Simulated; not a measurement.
## Two states of Cr3Se4

```
Cr Se
1.0
    -0.24192    3.90141    6.04417
     6.58183   -4.07301   -0.00653
     6.27359    3.54363    0.10136
Cr Se
6 8
Cartesian
  6.3989 -0.0617 0.0909
  2.9920 5.5766 5.8902
  3.5378 -2.0963 0.0632
  9.7098 1.6746 2.9368
  6.3724 -0.4080 3.2259
  6.1225 3.4147 2.8924
  2.2102 0.0081 1.2795
  10.4729 3.3083 4.7608
  8.7684 -0.2532 1.5318
  4.1497 3.7906 4.3861
  5.3295 1.2624 1.5782
  7.1783 5.3274 4.5622
  7.1676 1.7343 4.4688
  5.5730 -2.1128 1.6285
```

Level: PBE, with U = 5.5 eV and J = 0.41 eV on Cr d (all-electron-ortho-atomic projectors); 420 eV; 3×3×3 Γ-centred mesh; fermi-dirac occupations (width 0.1 eV); the program, fixed geometry. The cell carries a charge of +1 e on a uniform background.

State A: Cr1 up, Cr2 up, Cr3 up, Cr4 up, Cr5 up, Cr6 up, Se7 down, Se8 down, Se9 down, Se10 down, Se11 down, Se12 down, Se13 down, Se14 down (collinear spin). State B: Cr1 down, Cr2 down, Cr3 down, Cr4 up, Cr5 down, Cr6 down, Se11 up, Se12 up (collinear spin).

Task: Which state is lower, and how do they differ?

Result: State A is lower by 30.8 meV an atom at zero smearing.

| state | free energy (meV/atom) | largest moment in a small sphere (μB) | net moment (μB/cell) | gap on mesh (eV) | pressure (GPa) | largest force (eV/Å) |
| --- | --- | --- | --- | --- | --- | --- |
| A | 0.0 | 3.52 | 19.10 | metal | n/a | 2.71 |
| B | 30.7 | 3.52 | 12.97 | metal | n/a | 2.69 |

Origin: a cell with a point defect, so it need not be a known compound. Caveats: the k mesh is coarse if the cell is a metal; atoms or cell far from equilibrium; charged cell with a uniform background.

Run times: of two timed runs behind this (inputs of 14 atoms), the shorter took 3.7 min of wall time and the longer 5 min, on 2 threads (processor not recorded). The program was a development build.
